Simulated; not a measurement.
**Polymorphs of Ga₂N**

Method: DFT PBE, scalar-relativistic, plane waves, PAW. Settings: cutoff 420 eV, Γ-centred meshes spaced at most about 0.3 Å⁻¹, and about 0.25 Å⁻¹ or finer for metals (2π included), Gaussian smearing. Spin is collinear in cells that carry moments; the others ran without spin or lost their moments.

Formation energies are uncorrected and refer to the elements' standard structures at the same level (N₂ as a molecule).

Temperature and zero-point effects are left out. Larger cells and other orderings weren't all tried, so the list isn't exhaustive. No dispersion correction is applied, so the spacing and binding between layers, chains or molecules are poorly described (Fmmm), and this can change margins and order among such cells. In C222, P-3m1, Fmmm, P4/mmm, Fm-3m and others an odd number of electrons in the primitive cell allows no gap without spin; a larger cell or a magnetic state could open one. The magnetic state reached may not be the lowest.

Invented guesses were relaxed alike, and ends that match in structure, energy and magnetic state were merged. ΔE counts from the first row. Coordination counts N atoms around Ga (those within 1.25 times the shortest such distance or 1.15 times the sum of covalent radii; the shortest distance is added where it is long for a bond; a slash parts the counts of unlike sites). The ends were matched against large subsets of the Crystallography Open Database and the Materials Project, so a missing match doesn't prove that a structure is unreported.

```tsv
#	reached from	type and space group	atoms	Å³/atom	coordination	ΔE (meV/atom)	gap on mesh (eV)	moments	in databases
1	4-connected net, two elements spread over the vertices, changed on relaxing	C222 (No. 21)	3	14.0	Ga 2	0	0.00	none	no match
2	SrGe2 type (P-3m1)	anti-cadmium iodide, P-3m1 (No. 164)	3	12.9	Ga 3	103	0.00	none	no match
3	Mg2Ag type (Cmcm), changed on relaxing	Fmmm (No. 69)	3	15.6	Ga 2	288	0.00	none	no match
4	Hg2Rh type (P4/mmm)	P4/mmm (No. 123)	3	14.1	Ga 4 from 2.4 Å	700	0.00	none	no match
5	random cell	anti-fluorite, Fm-3m (No. 225)	3	15.4	Ga 4 from 2.5 Å	770	0.00	none	no match
6	random cell	F-43m (No. 216)	3	15.9	Ga 4 from 2.5 Å/6 from 2.9 Å	1025	0.00	none	no match
7	PrCd2 type (P6/mmm)	P6/mmm (No. 191)	3	15.6	Ga 6 from 2.9 Å	1325	0.00	parallel, 1.0 μB	no match
8	LaIr2 type (Fd-3m)	cubic Laves (C15), Fd-3m (No. 227)	6	17.3	Ga 6 from 3.1 Å	1556	0.00	parallel, 1.6 μB	no match
```

The lowest: Space group C222 (No. 21), orthorhombic, a = 3.785 Å, b = 5.084 Å, c = 4.359 Å. Ga has 2 N at 2.01 Å and 2 Ga at 2.68 Å; N has 4 Ga at 2.01 Å. Its energy over the elements is +0.03 eV/atom. A positive value: parting into the elements would lower its energy. An observed structure of this formula, if there is one, may be missing.

```
Ga N
1.0
     1.89236   -2.54221    0.00000
     1.89236    2.54221    0.00000
     0.00000    0.00000    4.35871
Ga N
2 1
Cartesian
  0.9462 1.2711 0.9454
  0.9462 -1.2711 3.4133
  0.0000 0.0000 2.1794
```

The second: Space group P-3m1 (No. 164), trigonal, a = 3.156 Å, c = 4.497 Å. Around Ga lie 3 N at 2.19 Å; around N lie 6 Ga at 2.19 Å. Counting N atoms around Ga, the first has Ga 2 and the second has Ga 3. Shaken at random and relaxed again, row 1 came back. Cells without such a test can be saddle points.

```
Ga N
1.0
     3.15594    0.00000    0.00000
    -1.57797    2.73313    0.00000
     0.00000    0.00000    4.49704
Ga N
2 1
Cartesian
  1.5780 0.9110 3.2775
  0.0000 1.8221 1.2195
  0.0000 0.0000 0.0000
```

Some structure types and database cells were kept out of the candidates from the start, so a known form may be missing.
